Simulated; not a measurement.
Method: DFT PBE, scalar-relativistic, plane waves, PAW. Cutoff 420 eV, Γ-centred meshes of about 0.25 Å⁻¹ or finer for metals and 0.3 Å⁻¹ for insulators (2π included), Gaussian smearing. No spin polarisation.

A search for Na3AlO3 relaxed 32 candidates briefly (structure types from databases with the species swapped, cells proposed by chemical analogy and random cells on Wyckoff sites, of up to 14 atoms; 2 more gave no result) and refined the best few, then tested the leader with random kicks and phonons.

The zero of energy is the elements' standard structures at the same level (O₂ as a molecule); no fitted shifts are applied.

Question: What is the best cell found for Na3AlO3?

Answer: Space group P-1 (No. 2), triclinic, a = 5.592 Å, b = 5.838 Å, c = 6.612 Å, α = 78.7°, β = 87.3°, γ = 68.1°. Around Na on its first site lie 4 O at 2.28–2.42 Å, 8 Na at 2.98–3.29 Å, 1 O at 3.07 Å and 1 Al at 3.10 Å; Na on its second site has 3 O at 2.29–2.40 Å, 1 O at 2.67 Å, 1 Al at 3.01 Å, 4 Na at 3.03–3.19 Å and 1 O at 3.07 Å; Na on its third site has 2 O at 2.30–2.34 Å, 1 O at 2.49 Å, 1 O at 2.66 Å, 1 O at 2.84 Å, 2 Al at 2.99–3.03 Å and 3 Na at 3.03–3.11 Å; around Al lie 4 O at 1.75–1.84 Å, 1 Al at 2.59 Å and 5 Na at 2.99–3.25 Å; O on its first site is surrounded by 1 Al at 1.75 Å and 4 Na at 2.28–2.34 Å; 2 more sites not described. It came from a cell proposed by chemical analogy (C2/m), after a further fall when its atoms were moved at random. Its energy over the elements is −1.991 eV/atom, and it has a gap of 2.37 eV on the mesh. Its phonons show no imaginary mode at Γ, the only point computed. With its atoms moved at random it came back.

```cif
data_structure
_symmetry_space_group_name_H-M 'P-1'
_symmetry_Int_Tables_number 2
_cell_length_a 5.5918
_cell_length_b 5.8381
_cell_length_c 6.6124
_cell_angle_alpha 78.729
_cell_angle_beta 87.317
_cell_angle_gamma 68.062
_cell_volume 196.29
loop_
_atom_site_label
_atom_site_type_symbol
_atom_site_symmetry_multiplicity
_atom_site_Wyckoff_symbol
_atom_site_fract_x
_atom_site_fract_y
_atom_site_fract_z
_atom_site_occupancy
Na1 Na 2 i 0.50958 0.23619 0.55352 1
Na2 Na 2 i 0.52893 0.75740 0.90968 1
Na3 Na 2 i 0.00555 0.29169 0.35658 1
Al1 Al 2 i 0.01051 0.85755 0.17840 1
O1 O 2 i 0.76888 0.97272 0.35220 1
O2 O 2 i 0.25784 0.56919 0.28239 1
O3 O 2 i 0.14564 0.09797 0.07100 1
```

It is the lowest that this search found, not a proven ground state; larger cells weren't tried, and a mixture of other phases may lie lower. Kohn–Sham gaps at this level usually fall short of measured ones. The runs of the search kept here took about 170 CPU minutes on Intel(R) Xeon(R) 6975P-C (Granite Rapids), a shared host. Some types were kept out of the candidates beforehand, so the set may lack a known form.
